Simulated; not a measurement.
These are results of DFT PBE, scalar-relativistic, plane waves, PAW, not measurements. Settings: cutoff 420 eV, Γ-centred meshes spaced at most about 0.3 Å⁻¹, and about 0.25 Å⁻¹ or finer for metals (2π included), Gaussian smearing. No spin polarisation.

These are static total energies at zero pressure.

Two forms of Ga2SeS3 were relaxed alike.

A.

Space group P6/mmm (No. 191). a = 6.536 Å, b = 6.536 Å, c = 3.276 Å, α = 90.00°, β = 90.00°, γ = 120.00°
| atom | site | symmetry | x | y | z |
| --- | --- | --- | --- | --- | --- |
| Ga | 2c | -6m2 | 0.3333 | 0.6667 | 0.0000 |
| Se | 1a | 6/mmm | 0.0000 | 0.0000 | 0.0000 |
| S | 3g | mmm | 0.5000 | 0.0000 | 0.5000 |

B.

Space group R-3m:H (No. 166). a = 6.964 Å, b = 6.964 Å, c = 9.115 Å, α = 90.00°, β = 90.00°, γ = 120.00°
```csv
atom,site,symmetry,x,y,z
Ga,6c,3m,0.3333,0.6667,0.3181
Se,3a,-3m,0.0000,0.0000,0.0000
S,9d,.2/m,0.8333,0.1667,0.1667
```

Task: Which form is favoured at zero pressure, and by what margin per atom?

Result: B is lower, by 146 meV/atom. A has space group P6/mmm (No. 191), 20.2 Å³/atom and no gap on its mesh; B has space group R-3m (No. 166), 21.3 Å³/atom and no gap. Counting S atoms around Ga and Se (those within 1.25 times the shortest such distance or 1.15 times the sum of covalent radii; the shortest distance is added where it is long for a bond), A has Ga 6, Se 12 from 3.7 Å and B has Ga 3, Se 6. The lower one is the more open, so pressure narrows the difference. Even the lower one lies +0.04 eV/atom against the reference forms of the elements (uncorrected), so neither is stable at this level. Both come from invented guesses.

Cells relaxed within their symmetry can be saddle points.
